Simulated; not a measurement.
# Structures of GaSe$_{3}$: which is lowest?

Plane-wave DFT with scalar-relativistic PAW potentials, cutoff 420 eV, Γ-centred meshes chosen by cell and gap, Gaussian smearing with energies taken to zero width. Every cell was relaxed (cell and atoms) in a run of its own, within the symmetry of its start. Functional: PBE.

Relaxed structures (starts from databases or built by putting these elements on another compound's sites):
A. P6_3/mmc, 8 atoms in the computed cell, a = 6.521 Å, c = 5.710 Å; sites (symmetry × multiplicity) Ga -6m2 × 2, Se mm2 × 6; start: built
B. Fm-3m, 4 atoms in the computed cell, a = 6.885 Å; sites (symmetry × multiplicity) Ga m-3m × 4, Se -43m × 8 + m-3m × 4; start: built
C. Pm-3n, 8 atoms in the computed cell, a = 5.527 Å; sites (symmetry × multiplicity) Ga m-3. × 2, Se -4m.2 × 6; start: built
D. Pm-3m, 4 atoms in the computed cell, a = 5.042 Å; sites (symmetry × multiplicity) Ga m-3m × 1, Se 4/mm.m × 3; start: built

Q: Rank them by energy. Could pressure change the order?

A:
| structure | group | E − E(lowest) (meV/atom) | V (Å³/atom) | gap on mesh (eV) |
| --- | --- | --- | --- | --- |
| A | P6_3/mmc | 0.0 | 26.29 | 0.00 |
| B | Fm-3m | 34 | 20.40 | 0.00 |
| C | Pm-3n | 115 | 21.10 | 0.00 |
| D | Pm-3m | 163 | 32.04 | 0.00 |

A is lowest, 34 meV/atom under B. B is denser by 5.89 Å³/atom, so pressure favours it: ΔE/ΔV, with ΔE in eV and 1 eV/Å³ = 160.2 GPa, gives about 0.9 GPa for equal enthalpy if both cells were rigid, a rough figure since the two compress differently. Other structures may lie lower than all of these, and vibrations aren't counted.

Spin polarisation was left out, and a magnetic state may lie lower.

Cost: 4 timed runs behind this (PBE cell relaxation; inputs of 4 to 8 atoms) needed 84 s to 3.6 min of wall time each, on one thread of Arm Neoverse N1 or Intel Xeon Platinum 8259CL (Skylake/Cascade Lake). Launch command: `dft run input.yaml --threads 1 --pin off --max-ram 2560MiB --backend cpu --events-out ev --progress --plain --runs-dir out`. The hosts were shared, and the program was a development build.
